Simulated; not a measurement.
An added Br started as a split pair with a Li atom in rocksalt LiBr, 65 atoms, charge −1

Computed with an electronic-structure code, DFT, PBEsol, PAW, plane waves.

Command:

```sh
dft run in.yaml --threads 8 --pin off --max-ram 13300MiB --runs-dir r --events-out ev --progress --plain
```

The input less its lattice and atoms:

```yaml
crystal:
  symmetry: { detect: false }
kpoints:
  mp_grid: { grid: [1, 1, 1], shift: [0.25, 0.25, 0.25] }
hamiltonian:
  xc: pbesol
total_charge: -1
scf:
  occupations: { method: fermi_dirac, width: 0.01 }
relax:
  f_tol: 0.03
  max_steps: 80
  escape_saddle: false
  adjacent_minimum: "off"
output:
  forces: true
  eigenvalues: true
  populations: true
  charged_corrections: { epsilon: 13 }
```

Start:

```
Br Li
1.0
    10.82263    0.00000    0.00000
     0.00000   10.82263    0.00000
     0.00000    0.00000   10.82263
Br Li
33 32
Direct
  0.25238 0.99853 0.00239
  0.24939 0.00064 0.50194
  0.24801 0.50122 0.00119
  0.24852 0.49774 0.49907
  0.75038 0.00146 0.00147
  0.74869 0.99759 0.49977
  0.74811 0.49916 0.00141
  0.74936 0.49943 0.49866
  0.00001 0.25133 0.00125
  0.99691 0.24977 0.49630
  0.99981 0.75308 0.00368
  0.99974 0.75029 0.49905
  0.49891 0.24989 0.99543
  0.49989 0.24802 0.50173
  0.49874 0.74850 0.00352
  0.49954 0.74953 0.49970
  0.00200 0.99900 0.24854
  0.99917 0.00168 0.75084
  0.00034 0.50075 0.24643
  0.00019 0.50395 0.74750
  0.49807 0.00086 0.25286
  0.49951 0.00043 0.74752
  0.49983 0.49864 0.24932
  0.50002 0.50148 0.75062
  0.24626 0.25266 0.25053
  0.24903 0.24879 0.75000
  0.25129 0.75175 0.25152
  0.25252 0.75050 0.74798
  0.75305 0.25265 0.24689
  0.75159 0.24773 0.74926
  0.74814 0.75015 0.25052
  0.75140 0.74906 0.74779
  0.59043 0.58910 0.50325
  0.00025 0.99835 0.00104
  0.99719 0.00223 0.50061
  0.00101 0.49965 0.00083
  0.00146 0.50014 0.50018
  0.50197 0.99907 0.00099
  0.49875 0.99836 0.49864
  0.50026 0.50197 0.99889
  0.40982 0.41075 0.50029
  0.25220 0.25250 0.00108
  0.24565 0.24832 0.49680
  0.24959 0.74553 0.99921
  0.25073 0.74799 0.50227
  0.75025 0.24988 0.00210
  0.75125 0.24932 0.49927
  0.74866 0.74884 0.00219
  0.75028 0.74924 0.50023
  0.24926 0.00221 0.25389
  0.24843 0.00054 0.75182
  0.24896 0.49953 0.24954
  0.25081 0.50180 0.74934
  0.75136 0.99851 0.24874
  0.74607 0.00090 0.75128
  0.75249 0.50094 0.24788
  0.74819 0.49727 0.75191
  0.00038 0.25222 0.25099
  0.00078 0.24848 0.75041
  0.00099 0.74810 0.24759
  0.99993 0.75062 0.74827
  0.50132 0.25089 0.24927
  0.50533 0.24639 0.75071
  0.49855 0.74952 0.24691
  0.49958 0.75390 0.74849
```

Steps:

```json
{"step": "start", "energy less the first (eV)": "0.000", "largest force component (eV/Å)": "14.560"}
{"step": "1", "energy less the first (eV)": "-6.030", "largest force component (eV/Å)": "9.700"}
{"step": "2", "energy less the first (eV)": "-10.512", "largest force component (eV/Å)": "5.217"}
{"step": "3", "energy less the first (eV)": "-12.668", "largest force component (eV/Å)": "2.813"}
{"step": "4", "energy less the first (eV)": "-13.630", "largest force component (eV/Å)": "0.661"}
{"step": "5", "energy less the first (eV)": "-13.936", "largest force component (eV/Å)": "0.470"}
{"step": "6", "energy less the first (eV)": "-14.186", "largest force component (eV/Å)": "0.343"}
{"step": "7", "energy less the first (eV)": "-14.390", "largest force component (eV/Å)": "0.357"}
{"step": "8", "energy less the first (eV)": "-14.552", "largest force component (eV/Å)": "0.286"}
{"step": "9", "energy less the first (eV)": "-14.690", "largest force component (eV/Å)": "0.093"}
{"step": "10", "energy less the first (eV)": "-14.754", "largest force component (eV/Å)": "0.071"}
{"step": "11", "energy less the first (eV)": "-14.812", "largest force component (eV/Å)": "0.084"}
{"step": "12", "energy less the first (eV)": "-14.838", "largest force component (eV/Å)": "0.194"}
{"step": "13", "energy less the first (eV)": "-14.886", "largest force component (eV/Å)": "0.024"}
{"step": "14", "energy less the first (eV)": "-14.886", "largest force component (eV/Å)": "0.024"}
{"step": "15", "energy less the first (eV)": "-14.888", "largest force component (eV/Å)": "0.038"}
{"step": "16", "energy less the first (eV)": "-14.889", "largest force component (eV/Å)": "0.031"}
{"step": "17", "energy less the first (eV)": "-14.890", "largest force component (eV/Å)": "0.003"}
```

A structure on the way, about -14.69 eV from the start:

```
Br Li
1.0
    10.82263    0.00000    0.00000
     0.00000   10.82263    0.00000
     0.00000    0.00000   10.82263
Br Li
33 32
Direct
  0.24698 0.99955 0.99963
  0.23497 0.00924 0.50107
  0.23962 0.49976 0.00760
  0.24617 0.50421 0.50268
  0.75083 0.99812 0.99907
  0.75123 0.00056 0.49905
  0.75058 0.49842 0.00258
  0.81500 0.46850 0.47381
  0.99970 0.24696 0.99966
  0.00889 0.23523 0.50122
  0.99823 0.75085 0.99890
  0.00042 0.75135 0.49915
  0.49973 0.23928 0.00756
  0.50446 0.24673 0.50331
  0.49842 0.75059 0.00306
  0.46801 0.81540 0.47381
  0.99836 0.99836 0.24726
  0.99809 0.99806 0.75207
  0.00936 0.50075 0.23708
  0.00239 0.49904 0.75285
  0.50061 0.00979 0.23743
  0.49895 0.00203 0.75262
  0.49865 0.49851 0.24823
  0.47480 0.47432 0.80456
  0.25168 0.25174 0.25348
  0.24521 0.24527 0.75113
  0.24438 0.75178 0.24468
  0.25133 0.74921 0.74891
  0.75185 0.24450 0.24461
  0.74928 0.25122 0.74913
  0.74706 0.74704 0.25279
  0.75534 0.75550 0.75625
  0.58174 0.58231 0.56962
  0.99819 0.99807 0.99909
  0.99618 0.99661 0.50024
  0.99656 0.49971 0.99744
  0.02452 0.50295 0.50316
  0.49978 0.99638 0.99710
  0.50230 0.02533 0.49892
  0.49926 0.49968 0.02011
  0.45336 0.45365 0.46278
  0.25038 0.25016 0.00060
  0.24237 0.24276 0.50346
  0.24958 0.74947 0.99846
  0.24375 0.76427 0.49712
  0.74961 0.24938 0.99853
  0.76409 0.24399 0.49725
  0.74681 0.74690 0.99863
  0.73470 0.73214 0.49697
  0.25072 0.00035 0.25127
  0.24851 0.99872 0.74962
  0.24643 0.50364 0.24428
  0.24613 0.49786 0.76408
  0.74878 0.99798 0.24843
  0.74822 0.99834 0.74934
  0.76026 0.49643 0.24840
  0.72945 0.49723 0.72384
  0.00037 0.25117 0.25133
  0.99872 0.24845 0.74973
  0.99804 0.74849 0.24818
  0.99820 0.74855 0.74946
  0.50380 0.24697 0.24413
  0.49795 0.24571 0.76409
  0.49643 0.75985 0.24845
  0.49716 0.73396 0.72024
```

End:

```xyz
65
Lattice="10.8226 0.0000 0.0000 0.0000 10.8226 0.0000 0.0000 0.0000 10.8226" Properties=species:S:1:pos:R:3 pbc="T T T"
Br    2.6855   10.7988   10.7988
Br    2.5926    0.0702    5.3826
Br    2.5921    5.3826    0.0706
Br    2.7029    5.4007    5.4008
Br    8.1031    0.0689    0.0689
Br    8.0857   10.7856    5.3971
Br    8.0857    5.3970   10.7855
Br    8.5087    4.9829    4.9827
Br   10.7977    2.6866   10.7988
Br    0.0693    2.5936    5.3826
Br    0.0678    8.1042    0.0689
Br   10.7847    8.0868    5.3971
Br    5.3816    2.5933    0.0705
Br    5.3996    2.7040    5.4008
Br    5.3961    8.0867   10.7853
Br    4.9820    8.5096    4.9830
Br   10.7978   10.7988    2.6867
Br    0.0679    0.0690    8.1041
Br    0.0693    5.3826    2.5937
Br   10.7845    5.3970    8.0867
Br    5.3815    0.0704    2.5936
Br    5.3960   10.7858    8.0867
Br    5.3996    5.4006    2.7039
Br    4.9810    4.9822    8.5104
Br    2.6870    2.6881    2.6881
Br    2.5927    2.5938    8.1047
Br    2.5929    8.1048    2.5941
Br    2.7022    8.0865    8.0865
Br    8.1037    2.5939    2.5941
Br    8.0854    2.7034    8.0865
Br    8.0854    8.0865    2.7034
Br    8.5049    8.5061    8.5057
Br    6.7377    6.7384    6.7401
Li   10.7949   10.7959   10.7959
Li   10.8028   10.8037    5.4014
Li   10.8024    5.4014   10.8040
Li    0.0884    5.3198    5.3196
Li    5.4003   10.8035   10.8039
Li    5.3187    0.0895    5.3195
Li    5.3185    5.3197    0.0897
Li    5.3313    5.3321    5.3323
Li    2.6874    2.6885   10.7980
Li    2.6815    2.6824    5.4028
Li    2.6810    8.0842   10.8042
Li    2.5788    8.1698    5.3196
Li    8.0833    2.6819   10.8043
Li    8.1686    2.5797    5.3196
Li    8.1633    8.1646    0.0849
Li    8.1474    8.1484    5.3358
Li    2.6874   10.7981    2.6883
Li    2.6805   10.8043    8.0843
Li    2.6813    5.4029    2.6825
Li    2.5784    5.3195    8.1695
Li    8.0831   10.8040    2.6818
Li    8.1637    0.0851    8.1643
Li    8.1691    5.3196    2.5796
Li    8.1479    5.3349    8.1488
Li   10.7971    2.6884    2.6884
Li   10.8031    2.6818    8.0842
Li   10.8030    8.0843    2.6817
Li    0.0840    8.1647    8.1643
Li    5.4018    2.6826    2.6823
Li    5.3186    2.5797    8.1695
Li    5.3185    8.1702    2.5794
Li    5.3338    8.1489    8.1487
```

The run converged.

Time: 4.4 min of wall time on 8 threads of an EPYC 7R43 processor, on a host shared with other runs; peak host memory 2 GiB.

How much energy did the relaxation gain, and which atom moved most?

14.89 eV in 17 steps, from a start with small random displacements (neighbours that lie too close to an added atom are first pushed off); atom 33 (Br) moved 1.39 Å, the median atom 0.08 Å (drift of the whole cell removed).

The one k point has no symmetry partners, which can distort the end along one axis.
